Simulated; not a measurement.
Input

```yaml
crystal:
  lattice:
    - [0.0, 4.4818244619, 4.4818244619]
    - [4.4818244619, 0.0, 4.4818244619]
    - [4.4818244619, 4.4818244619, 0.0]
  atoms:
    - { symbol: Ca, position: [0.125, 0.125, 0.125] }
    - { symbol: Ca, position: [0.875, 0.875, 0.875] }
hamiltonian:
  xc: revpbe
  pseudopotentials:
    kind: paw
    paw:
      Ca: "pseudopotentials/Ca.paw"
basis:
  ecutwfc: 420
  fft_grid_basis: typed
kpoints:
  mp_grid: { grid: [7, 7, 7], shift: [0, 0, 0] }
magnetization:
  spin_polarized: false
scf:
  occupations: { method: fermi_dirac, width: 0.1 }
  lower_state_search: "off"
output:
  stress: true
```

and its output:

```
Engine: dft, x86_64-unknown-linux-gnu
Pseudopotentials: kind: paw
Pseudopotential: Ca, paw, valence charge 10, recommended cutoff 420 eV (normal) 
Functional definition: revPBE
  parameter kappa = 1.245
  parameter beta = 0.06672455060314922
  exchange = pbe_x(kappa = kappa, mu = beta*pi^2/3)
  correlation = pbe_c(beta = beta)
Crystal: 2 atoms, lattice volume = 180.051 Å³
Basis set: ecut = 420 eV, 3527 PW (Γ)
Bands: 14, of which v1, the nominal top of the filled ones, is band 10 counted from 1 (9 counted from 0)
Symmetry: 48 space group operations
Space group: Fd-3m (ITA 227), of the structure as read, at distance tolerance 5.6e-5 Å
k-points: 20 of 343
Non-local potential: Ca, projectors of the file, l = 0: 3, l = 1: 2, l = 2: 2
PAW form: soft (Blöchl's): semilocal exchange-correlation on the pseudo side does not see the compensation charge
PAW frozen core: Ca, regenerated for the run's functional, and the local potential with it (the file was generated under x = pbe(κ = 0.804, μ = 0.2195149727645171), c = pbe(β = 0.06672455060314922))
PAW one-centre angular grid: Ca, 110 points (default); XC on 64 Gauss nodes
Initial density: superposition of atomic densities (neutral atoms: chi_scale 0, normalization atom), corrected by the library's trained network
Initial wavefunctions: pseudopotential atomic-orbital guess
Functional: x = revpbe(κ = 1.245, μ = 0.2195149727645171), c = pbe(β = 0.06672455060314922)
SCF iter   1: F=—  HF=-3637.973301 eV  |F-HF|=—  |Δ(HF+E_count)|=         —  Δρ=1.71e-3  dr2=2.05e-2  ethr=1.77e-3  ⟨swp⟩=8.2  Hψ=4324  notcnv=0
automatic band count: the SCF goes on with 18 bands, as 14 were too few: the levels above may hold too much charge
SCF iter   2: F=—  HF=-3637.977022 eV  |F-HF|=—  |Δ(HF+E_count)|=   3.72e-3  Δρ=6.01e-4  dr2=2.97e-3  ethr=1.02e-4  ⟨swp⟩=2.0  Hψ=548  notcnv=0
SCF iter   3: F=—  HF=-3637.977741 eV  |F-HF|=—  |Δ(HF+E_count)|=   7.20e-4  Δρ=1.82e-4  dr2=3.09e-4  ethr=1.49e-5  ⟨swp⟩=2.0  Hψ=400  notcnv=0
SCF iter   4: F=—  HF=-3637.977867 eV  |F-HF|=—  |Δ(HF+E_count)|=   1.26e-4  Δρ=5.32e-5  dr2=6.34e-6  ethr=1.54e-6  ⟨swp⟩=2.0  Hψ=488  notcnv=0
SCF iter   5: F=—  HF=-3637.977963 eV  |F-HF|=—  |Δ(HF+E_count)|=   9.55e-5  Δρ=2.08e-5  dr2=8.04e-7  ethr=3.17e-8  ⟨swp⟩=3.0  Hψ=699  notcnv=0
SCF iter   6: F=-3637.977965 eV  HF=-3637.977965 eV  |F-HF|=6.05e-8  |Δ(HF+E_count)|=   2.12e-6  Δρ=4.60e-6  dr2=6.93e-8  ethr=5.00e-10  ⟨swp⟩=2.4  Hψ=1353  notcnv=0
SCF 1 converged in 6 iterations: F = -3637.977965 eV  dr2 = 6.93e-8
SCF converged after 6 iterations
Free energy (F): -3637.977965 eV
Harris-Foulkes:  -3637.977965 eV  (|F-HF|=6.05e-8)
Internal energy: -3637.874351 eV  (E = F + TS)
E sigma→0 (E₀):  -3637.926158 eV
Entropy (-TS):   -0.103614 eV (-51.807 meV/atom)
Fermi energy:    1.150552 eV
--- Per-component energies (eV) ---
  E_band       = -447.355881
  E_kinetic    = 545.752013
  E_local      = -2249.590204  (includes V_loc(G=0)·N_el)
  E_nonlocal   = 125.695005
  E_hartree    = 796.598582
  E_xc         = -269.359675
  E_vxc        = -334.473499  (∫ρ·V_xc dr)
  E_paw        = -1721.533574  (= ΣΔE_a)
  E_vpaw       = -127.925692  (= ΣTr[D̂ρ^β])
  E_aug_tail   = -0.000012  (compensation charges beyond the density's cutoff)
  E_ewald      = -865.361671
  E_core_change = -0.074816  (= ΣΔE_core)
  E_smearing   = -0.103614  (= −TS)
  E_closure    = -0.000000  (closes the sum)
  Σ components = -3637.977965   (vs F -3637.977965, Δ=0.00e0)
--- Stress (GPa, compression-positive) ---
       -0.229577       0.000000      -0.000000
       -0.000000      -0.229577      -0.000000
        0.000000      -0.000000      -0.229577
  P = ⅓ Tr σ = -0.2296 GPa (-2.296 kbar)
```

The revPBE equation of state behind this (2 atoms in its input) needed 1.9 s of wall time on 2 threads of Intel Xeon Platinum 8259CL (Skylake/Cascade Lake). The host was shared, and the program was a development build.
